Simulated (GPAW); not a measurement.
Crystal: ZrAs.

```xyz
2
Lattice="2.9486 0.0000 0.0000 -1.4743 2.5535 0.0000 0.0000 0.0000 5.8101" Properties=species:S:1:pos:R:3 pbc="T T T"
Zr    0.0000    0.0000    2.2580
As    0.0000    0.0000    5.7292
```

The cell was built by a generator and needn't be a form met in nature.

Program: GPAW 26.7.0. Alike in all runs: task single point; potentials or basis GPAW PAW data sets (gpaw-data 1.2.1), pw; no spin polarisation; cell as given; k mesh 10 × 10 × 5; cutoff (eV) 600; smearing fermi-dirac 0.05 eV.

Task: Order these runs on this cell by their pressure, lowest first.
A. level r2SCAN+U; U Zr d U = 5 eV
B. level r2SCAN+U; U Zr d U = 4 eV
C. level r2SCAN+U; U Zr d U = 1 eV
D. level r2SCAN
E. level r2SCAN+U; U Zr d U = 2 eV

Result: D (15.8 GPa), C (17.4 GPa), E (19.0 GPa), B (22.1 GPa), A (23.7 GPa).

Caveats: the PAW data sets were made with another functional, which shifts forces and pressure a little; U without spin polarisation on a metal has little footing (some runs); the U is typed as a test and isn't derived for this compound (some runs).

Wall-clock times with 2 atoms in the input: r2SCAN single point, 69 s; r2SCAN+U single point (4 runs), 65 to 81 s each. They ran on one thread of Arm Neoverse V2. The times give a sense of scale, and aren't a controlled comparison. The hosts were shared with other jobs, which can slow a run.
